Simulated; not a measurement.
# Hf3N2: the cost of one run

Program: an electronic-structure code. Level of theory: DFT PBE, scalar-relativistic, plane waves, PAW. These are calculated values, not measurements.

1 further run of the same task is left out (set aside as unsound or not needed). Runs told in other sessions of the task aren't counted.

**1. The system as given**

It takes space group Pm-3m (No. 221, cubic). Conventional cell: a = 4.331 Å, b = 4.331 Å, c = 4.331 Å, α = 90.00°, β = 90.00°, γ = 90.00°. Hf (site symmetry 4/mmm) is surrounded by 6 N at 2.17 to 3.06 Å and 8 Hf at 3.06 Å. N (site symmetry m-3m) has 6 Hf at 2.17 Å in its first shell of neighbours. Around N (site symmetry m-3m) lie 12 Hf at 3.06 Å.

Coordinates:

```
CELL_PARAMETERS angstrom
4.33116 0.00000 0.00000
0.00000 4.33116 0.00000
0.00000 0.00000 4.33116
ATOMIC_POSITIONS crystal
Hf 0.00000 0.50000 0.50000
Hf 0.50000 0.00000 0.50000
Hf 0.50000 0.50000 0.00000
N 0.50000 0.50000 0.50000
N 0.00000 0.00000 0.00000
```

It is the end of an earlier relaxation with the same method, from a generated guess; it is a trial structure. At a tolerance of 0.05 Å it has space group Pm-3m (No. 221); it has 16.25 Å³/atom, an uncorrected energy of +0.30 eV/atom over the elements.

**2. Bands, states and charges**

The input, input.yaml:

```yaml
crystal:
  lattice:
    - [4.3311614246, 0.0, 0.0]
    - [0.0, 4.3311614246, 0.0]
    - [0.0, 0.0, 4.3311614246]
  atoms:
    - { symbol: Hf, position: [0.0, 0.5, 0.5] }
    - { symbol: Hf, position: [0.5, 0.0, 0.5] }
    - { symbol: Hf, position: [0.5, 0.5, 0.0] }
    - { symbol: "N", position: [0.5, 0.5, 0.5] }
    - { symbol: "N", position: [0.0, 0.0, 0.0] }
basis:
  ecutwfc: 420
kpoints:
  mp_grid: { grid: [10, 10, 10] }
  band_path:
    path:
      - [[0.0, 0.0, 0.0], [0.0, 0.5, 0.0], [0.5, 0.5, 0.0], [0.0, 0.0, 0.0], [0.5, 0.5, 0.5], [0.0, 0.5, 0.0]]
      - [[0.5, 0.5, 0.5], [0.5, 0.5, 0.0]]
    npoints: 14
hamiltonian:
  xc: pbe
scf:
  occupations: { method: gaussian, width: 0.1 }
  n_extra_bands: 12
output:
  forces: true
  stress: true
  eigenvalues: true
  populations: true
  dos: { projected: true, de: 0.02, nscf_kmesh: { grid: [12, 12, 12] } }
  bader: true
  write_density: true
  write_potential: true
  elf: true
  volumetric_format: npy
```

Run with:

```
> dft run input.yaml --threads 1 --pin off --max-ram 2560MiB --backend cpu --events-out ev --progress --plain --runs-dir out
```

**Question.** How long does this run take on 1 thread of Arm Neoverse V1, shared host, and how much memory does it need?

About 90 s, with a peak of 0.5 GiB.
